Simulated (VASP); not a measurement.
# GaN: hybrid whose share of exact exchange follows its own dielectric constant

GaN, F-43m (no. 216), 2 atoms in the cell. Dielectric-dependent range-separated hybrid (full exchange at short range), share of exact exchange made self-consistent with the dielectric constant; PAW potentials Ga_d, N (PBE set).

Valence electrons counted for the screening: 8; Cycles of the dielectric constant: 3.

## Input

INCAR.step1:
```
SYSTEM = GaN
ALGO = Normal
EDIFF = 1E-8
ENCUT = 450
GGA = PE
GGA_COMPAT = .False.
ISIF = 2
ISMEAR = 0
KPAR = 4
LASPH = .True.
LCALCEPS = .True.
LCHARG = .False.
LREAL = .False.
LWAVE = .True.
NELM = 150
PREC = Accurate
SIGMA = 0.02
```

INCAR.step2, as INCAR.step1 but for:
```
- EDIFF = 1E-8
+ AEXX = 0.1804
+ BEXX = 1.0
+ EDIFF = 1E-7
+ HFRCUT = -1
+ HFSCREEN = 1.349
+ ISTART = 1
+ LHFCALC = .True.
+ LMODELHF = .True.
+ NKRED = 2
+ PRECFOCK = Fast
```

INCAR.step3, as INCAR.step2 but for:
```
- AEXX = 0.1804
- HFSCREEN = 1.349
+ AEXX = 0.1943
+ HFSCREEN = 1.36
```

INCAR.step4 changes the same tags again: AEXX = 0.1947; HFSCREEN = 1.361.

INCAR.step5, as INCAR.step4 but for:
```
- EDIFF = 1E-7
- LCALCEPS = .True.
- LWAVE = .True.
- NKRED = 2
+ EDIFF = 1E-6
+ LWAVE = .False.
```

KPOINTS:
```
k-points
0
Gamma
  4 4 4
```

KPOINTS_OPT:
```
path GXWKGLUWLK,UX
5
line-mode
reciprocal
 0.0000000000  0.0000000000  0.0000000000  G
 0.5000000000  0.0000000000  0.5000000000  X

 0.5000000000  0.0000000000  0.5000000000  X
 0.5000000000  0.2500000000  0.7500000000  W

 0.5000000000  0.2500000000  0.7500000000  W
 0.3750000000  0.3750000000  0.7500000000  K

 0.3750000000  0.3750000000  0.7500000000  K
 0.0000000000  0.0000000000  0.0000000000  G

 0.0000000000  0.0000000000  0.0000000000  G
 0.5000000000  0.5000000000  0.5000000000  L

 0.5000000000  0.5000000000  0.5000000000  L
 0.6250000000  0.2500000000  0.6250000000  U

 0.6250000000  0.2500000000  0.6250000000  U
 0.5000000000  0.2500000000  0.7500000000  W

 0.5000000000  0.2500000000  0.7500000000  W
 0.5000000000  0.5000000000  0.5000000000  L

 0.5000000000  0.5000000000  0.5000000000  L
 0.3750000000  0.3750000000  0.7500000000  K

 0.6250000000  0.2500000000  0.6250000000  U
 0.5000000000  0.0000000000  0.5000000000  X
```

POSCAR:
```
GaN
1.0
    0.0000000000      2.2535006075      2.2535006075
    2.2535006075      0.0000000000      2.2535006075
    2.2535006075      2.2535006075      0.0000000000
Ga N
1 1
Direct
    0.0000000000      0.0000000000      0.0000000000
    0.2500000000      0.2500000000      0.2500000000
```

Commands (each step's output is kept before the next begins):
```
cat potpaw_PBE.64/Ga_d/POTCAR potpaw_PBE.64/N/POTCAR > POTCAR
cp INCAR.step1 INCAR
mpirun -np 4 vasp_std > vasp.out
cp INCAR.step2 INCAR
mpirun -np 4 vasp_std > vasp.out
cp INCAR.step3 INCAR
mpirun -np 4 vasp_std > vasp.out
cp INCAR.step4 INCAR
mpirun -np 4 vasp_std > vasp.out
cp INCAR.step5 INCAR
mpirun -np 4 vasp_std > vasp.out
```

## Result

- Gap, path and mesh (eV): 3.63
- Direct gap, path and mesh (eV): 3.63
- Share of exact exchange (from 1/ε∞): 0.195
- Screening parameter (1/Å): 1.36

Cycles:

| Step | Dielectric constant | Exact exchange at long range | Gap on the mesh (eV) |
|---|---|---|---|
| 0 | 5.54 | - | 1.71 |
| 1 | 5.15 | 0.180 | 4.27 |
| 2 | 5.14 | 0.194 | 4.39 |
| 3 | 5.14 | 0.195 | 4.40 |

Limits: Unscreened exchange converges slowly with the k mesh, and this mesh is modest; the dielectric constant comes from finite fields on this mesh and isn't converged with it; the cycles sample the exchange on half the mesh in each direction and the last run on all of it, so only the last gap is the result.

VASP 6.6.1 took 510 s on 4 cores (Intel Xeon Platinum 8259CL @ 2.50GHz (Skylake/Cascade Lake)), a shared host.
